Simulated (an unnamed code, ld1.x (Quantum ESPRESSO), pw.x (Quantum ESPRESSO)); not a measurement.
## C: does the PAW potential hold in the solid?

```
Element                 : C
Generator               : ld1.x (Quantum ESPRESSO) 7.5
Type                    : PAW
Functional              : PBE
Relativity              : scalar-relativistic
Frozen core             : [He]
Valence charge          : 4
Reference configuration : 2s2 2p2
Partial waves           : 2s (bound): rcut 1.10, rcutus 1.35 bohr; 2s channel at 0.7 Ry: rcut 1.10, rcutus 1.35 bohr; 2p (bound): rcut 1.70, rcutus 2.00 bohr; 2p channel at 2.2 Ry: rcut 1.70, rcutus 2.00 bohr; 3d channel at 0.25 Ry: rcut 1.10, rcutus 1.45 bohr
Local potential         : all-electron potential smoothed inside 1.80 bohr (lloc = -2)
Core correction         : Bessel-smoothed model core, default radius (core density twice the valence density)
Augmentation charge     : PSQ, inside the norm-conserving radii
```

Atomic tests: cutoffs needed: 15 Ry and 21 Ry (the cutoffs (Ry, on a coarse ladder) from which the occupation-weighted sum of valence levels, in a spherical-Bessel basis at the reference potential, stays within 10 and 1 mRy of its value at 400 Ry); ghost test: no extra level below or beside the all-electron valence levels (s, p, d, f tested) (spherical-Bessel basis up to 400 Ry, 20 bohr box); largest excitation error: +94 meV (all-electron minus pseudo) for 2s1 2p0, out of 7 test configurations.

Crystal test: fcc C in pw.x 7.5, no spin, 18³ k-points, Fermi–Dirac smearing 0.01 Ry, cutoffs 40/500 Ry. The reference is all-electron LAPW (unnamed code) with the same functional, mesh and smearing; V0 and B0 come from Birch–Murnaghan fits to the pressures at five volumes. Errors are pseudo minus all-electron; Δ is the rms difference of the E(V) curves that follow from these fits, minima aligned, over ±6 % about the mean V0. Mesh and smearing are coarse, so the numbers serve the comparison and aren't converged zero-temperature values; the lattice is a test structure that the element need not adopt.

```json
{"V (Å³/atom)": "7.083", "P all-electron (GPa)": "5.44", "P pseudo (GPa)": "5.99"}
{"V (Å³/atom)": "7.270", "P all-electron (GPa)": "1.19", "P pseudo (GPa)": "1.70"}
{"V (Å³/atom)": "7.456", "P all-electron (GPa)": "-2.58", "P pseudo (GPa)": "-2.11"}
{"V (Å³/atom)": "7.642", "P all-electron (GPa)": "-5.94", "P pseudo (GPa)": "-5.50"}
{"V (Å³/atom)": "7.829", "P all-electron (GPa)": "-8.92", "P pseudo (GPa)": "-8.51"}
```

All-electron: a0 = 3.083 Å (V0 = 7.33 Å³/atom), B0 = 151.8 GPa.

Pseudopotential: mean pressure error (GPa): +0.47; a0 (Å): 3.086; a0 error (%): +0.11; B0 error (%): -0.2; Δ (meV/atom): 0.8.

Q: At the middle volume, how do free energy and pressure move when the wave cutoff is lowered (ecutrho held at 500 Ry)?

A:

| cutoff (Ry) | shift of F (meV/atom) | shift of P (GPa) |
| --- | --- | --- |
| 18 | +120.4 | +3.58 |
| 24 | +58.0 | -1.59 |
| 32 | +7.3 | -0.99 |

Input at the middle volume:

```
&control
  calculation='scf', prefix='x', pseudo_dir='./', outdir='./tmp', tstress=.true., disk_io='none'
/
&system
  ibrav=0, nat=1, ntyp=1, ecutwfc=40, ecutrho=500, nbnd=9,
  occupations='smearing', smearing='fd', degauss=0.01
/
&electrons
  conv_thr=1e-09, mixing_beta=0.4, electron_maxstep=70
/
ATOMIC_SPECIES
C 1.0 C.UPF
CELL_PARAMETERS angstrom
  0.00000000 1.55057211 1.55057211
  1.55057211 0.00000000 1.55057211
  1.55057211 1.55057211 0.00000000
ATOMIC_POSITIONS crystal
C 0.0000 0.0000 0.0000
K_POINTS automatic
18 18 18 0 0 0
```

```bash
pw.x < C.scf.in > C.scf.out
```

Lines of the output:

```
Message from routine setup:
     using ibrav=0 with symmetry is DISCOURAGED, use correct ibrav instead
     lattice parameter (alat)  =       4.1439  a.u.
     unit-cell volume          =      50.3156 (a.u.)^3
     number of electrons       =         4.00
     number of Kohn-Sham states=            9
     kinetic-energy cutoff     =      40.0000  Ry
     charge density cutoff     =     500.0000  Ry
     scf convergence threshold =      1.0E-09
     Exchange-correlation= SLA  PW   PBX  PBC
     number of k points=   195  Fermi-Dirac smearing, width (Ry)=  0.0100
     iteration #  1     ecut=    40.00 Ry     beta= 0.40
     total energy              =     -18.10801508 Ry
     estimated scf accuracy    <       0.00055729 Ry
     iteration #  2     ecut=    40.00 Ry     beta= 0.40
     total energy              =     -18.10819638 Ry
     estimated scf accuracy    <       0.00015002 Ry
     iteration #  3     ecut=    40.00 Ry     beta= 0.40
     total energy              =     -18.10824447 Ry
     estimated scf accuracy    <       0.00001324 Ry
     iteration #  4     ecut=    40.00 Ry     beta= 0.40
     total energy              =     -18.10824559 Ry
     estimated scf accuracy    <       0.00000010 Ry
     iteration #  5     ecut=    40.00 Ry     beta= 0.40
     total energy              =     -18.10824564 Ry
     estimated scf accuracy    <       0.00000002 Ry
     iteration #  6     ecut=    40.00 Ry     beta= 0.40
     total energy              =     -18.10824564 Ry
     estimated scf accuracy    <          1.4E-09 Ry
     iteration #  7     ecut=    40.00 Ry     beta= 0.40
     the Fermi energy is     9.9740 ev
!    total energy              =     -18.10824564 Ry
     estimated scf accuracy    <          1.6E-10 Ry
     smearing contrib. (-TS)   =      -0.00172223 Ry
     The total energy is F=E-TS. E is the sum of the following terms:
     one-electron contribution =       4.51946186 Ry
     hartree contribution      =       0.46600837 Ry
     xc contribution           =      -6.05209861 Ry
     ewald contribution        =     -12.51772560 Ry
     one-center paw contrib.   =      -4.52216942 Ry
     convergence has been achieved in   7 iterations
          total   stress  (Ry/bohr**3)                   (kbar)     P=      -21.10
     Message from routine punch:
     Nothing written, as per user request (disk_io='none')
```

The run at the middle volume (195 k-points, 7 iterations) took about 8.4 s on one core of a shared host (Neoverse-V1, 32 threads, 247 GiB, load 23).
